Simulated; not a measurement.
Os3C2: from a trial structure to a relaxed crystal

Level of theory: DFT PBE, scalar-relativistic, plane waves, PAW. Cutoff 420 eV, Γ-centred k mesh, Gaussian smearing, no spin polarisation in the final step.

A relaxed cell is given with its space group left out.

```yaml
crystal:
  lattice:
    - [5.08068, 0.00000, 0.00000]
    - [0.00000, 5.08068, 0.00000]
    - [0.00000, 0.00000, 5.08068]
  atoms:
    - { symbol: Os, position: [0.00000, 0.50000, 0.50000] }
    - { symbol: Os, position: [0.00000, 0.50000, 0.00000] }
    - { symbol: Os, position: [0.50000, 0.00000, 0.50000] }
    - { symbol: Os, position: [0.00000, 0.00000, 0.50000] }
    - { symbol: Os, position: [0.50000, 0.00000, 0.00000] }
    - { symbol: Os, position: [0.50000, 0.50000, 0.00000] }
    - { symbol: C, position: [0.25000, 0.25000, 0.25000] }
    - { symbol: C, position: [0.25000, 0.75000, 0.75000] }
    - { symbol: C, position: [0.75000, 0.75000, 0.25000] }
    - { symbol: C, position: [0.75000, 0.25000, 0.75000] }
```

Energies over the elements count from the elements' standard structures at the same level, with no empirical corrections.

Problem. What space group does it have?

Solution. Pn-3m (No. 224). Conventional cell: a = 5.081 Å. Os has 4 C at 2.20 Å and 4 Os at 2.54 Å; C is coordinated by 6 Os at 2.20 Å.

Problem. How far does it lie from the elements in energy?

Solution. 1.39 eV/atom.

Problem. Is it a metal?

Solution. Yes, bands cross the Fermi level on the 8×8×8 mesh.

The final run used a 8×8×8 mesh on its 10-atom cell and 0.10 eV smearing. The k mesh leaves about 4 meV/atom of noise in metals. Spin–orbit coupling is left out. The cell came from a trial start, so Os3C2 may not exist in this structure.

Cost: 3 runs of about 1.4 core-minutes in all, on Arm Neoverse V1 (shared hosts).